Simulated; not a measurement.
# ThSb (zincblende): a single-point run

Wanted: a converged single-point run for ThSb (zincblende), and a check of what comes out. The structure is shown as the input types it.

Method: DFT PBE, scalar-relativistic, plane waves, PAW.

2 further runs of the same task are left out: 1 that didn't finish, 1 set aside as unsound or not needed.

## (1) The structure to begin with

Symmetry: F-43m, No. 216, cubic system. The conventional cell has a = 7.083 Å, b = 7.083 Å, c = 7.083 Å, α = 90.00°, β = 90.00°, γ = 90.00°. Th (site symmetry -43m) has 4 Sb at 3.07 Å as nearest neighbours. Sb (site symmetry -43m) is surrounded by 4 Th at 3.07 Å.

As a file:

```
CELL_PARAMETERS angstrom
0.00000 3.54156 3.54156
3.54156 0.00000 3.54156
3.54156 3.54156 0.00000
ATOMIC_POSITIONS crystal
Th 0.00000 0.00000 0.00000
Sb 0.25000 0.25000 0.25000
```

## (2) The run

input.yaml

```yaml
crystal:
  lattice:
    - [0.0, 3.5415623784, 3.5415623784]
    - [3.5415623784, 0.0, 3.5415623784]
    - [3.5415623784, 3.5415623784, 0.0]
  atoms:
    - { symbol: Th, position: [0.0, 0.0, 0.0] }
    - { symbol: Sb, position: [0.25, 0.25, 0.25] }
basis:
  ecutwfc: "50 eV"
  ecutrho_ratio: 4
kpoints:
  mp_grid: { grid: [8, 8, 8] }
hamiltonian:
  xc: pbe
scf:
  occupations: { method: gaussian, width: 0.05 }
  max_iter: 100
output:
  forces: true
  stress: true
```

The run is started by

```sh
> dft run input.yaml --threads 2 --pin off --max-ram 3072MiB --backend cpu --events-out ev --progress --plain --runs-dir out
```

What happens when this is run?

This run ends as converged, with warnings (cutoff below recommended). It gives a pressure of -61 GPa, which is large.

In the input, basis.ecutwfc is 50 eV. The basis cutoff is far too low: the plane waves can't represent the orbitals near the cores. The potentials' recommended cutoff is 420 eV.

Run again and compare: set basis.ecutwfc to 420.

Of two timed runs behind this (inputs of 2 atoms), the shorter took 0.65 s of wall time and the longer 3 s, on 2 threads of Arm Neoverse V1. Among them: PBE single point, 3 s. The hosts were shared, so the times are rough. The program was a development build.
